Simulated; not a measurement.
Computed with DFT PBE, scalar-relativistic, plane waves, PAW. Cutoff 420 eV, Γ-centred meshes of about 0.25 Å⁻¹ or finer for metals and 0.3 Å⁻¹ for insulators (2π included), Gaussian smearing. These runs have no spin polarisation.

Temperature and zero-point effects are left out.

Two relaxed structures of InCuO:

A.

```
CELL_PARAMETERS angstrom
1.64775 0.95133 5.00865
-1.64775 0.95133 5.00865
0.00000 -1.90266 5.00865
ATOMIC_POSITIONS crystal
In 0.88461 0.88461 0.88461
Cu 0.42183 0.42183 0.42183
O 0.29399 0.29399 0.29399
```

B.

```
CELL_PARAMETERS angstrom
3.42461 0.00000 0.00000
0.00000 4.12508 0.00000
0.00000 0.00000 6.35407
ATOMIC_POSITIONS crystal
In 0.00000 0.50000 0.17125
In 0.50000 0.00000 0.82875
Cu 0.50000 0.50000 0.50973
Cu 0.00000 0.00000 0.49027
O 0.50000 0.50000 0.95517
O 0.00000 0.00000 0.04483
```

Task: Which is lower in energy, and by how much?

Result: B is lower, by 43 meV/atom. A has space group R3m (No. 160), 15.7 Å³/atom and no gap on its mesh; B has space group Pmmn (No. 59), 15.0 Å³/atom and no gap. Counting O atoms around Cu and In (those within 1.25 times the shortest such distance or 1.15 times the sum of covalent radii; a plus sign parts nearer from farther groups; the shortest distance is added where it exceeds 1.18 times the sum of covalent radii), A has In 3, Cu 1 and B has In 4, Cu 1+1 from 2.8 Å. The denser one is the lower, and pressure would at first widen the difference. In A, around In lie 3 O at 2.22 Å and 3 Cu at 2.72 Å; around Cu lie 1 O at 1.92 Å and 3 In at 2.72 Å; around O lie 1 Cu at 1.92 Å and 3 In at 2.22 Å. In B, around In lie 4 O at 2.19–2.21 Å and 4 Cu at 2.75–2.89 Å; around Cu lie 4 Cu at 2.68 Å, 4 In at 2.75–2.89 Å and 1 O at 2.83 Å; O is surrounded by 4 In at 2.19–2.21 Å, 4 O at 2.74 Å and 1 Cu at 2.83 Å. Both come from trial cells of a structure search.

The zero gap of R3m may come from the functional, which often closes small gaps, or the cell may be a true semimetal. No Hubbard U is applied to the 3d shell of Cu. Trial moments fell under 0.15 μB along the way in Pmmn; another start might hold them. Cells relaxed within their symmetry can be saddle points.

Wall times, where recorded: PBE cell relaxation (3 runs, 3 to 6 atoms), 3.4 to 8.9 min each on one thread; PBE phonon run, 22 min on 3 threads. They ran on Intel Xeon at 2.5 GHz (Skylake/Cascade Lake). Launch command of the longest: `dft run input.yaml --threads 3 --pin off --max-ram 7680MiB --backend cpu --events-out ev --progress --plain --runs-dir out`. Each time covers all that its run computed. The hosts were shared, and the program was a development build.
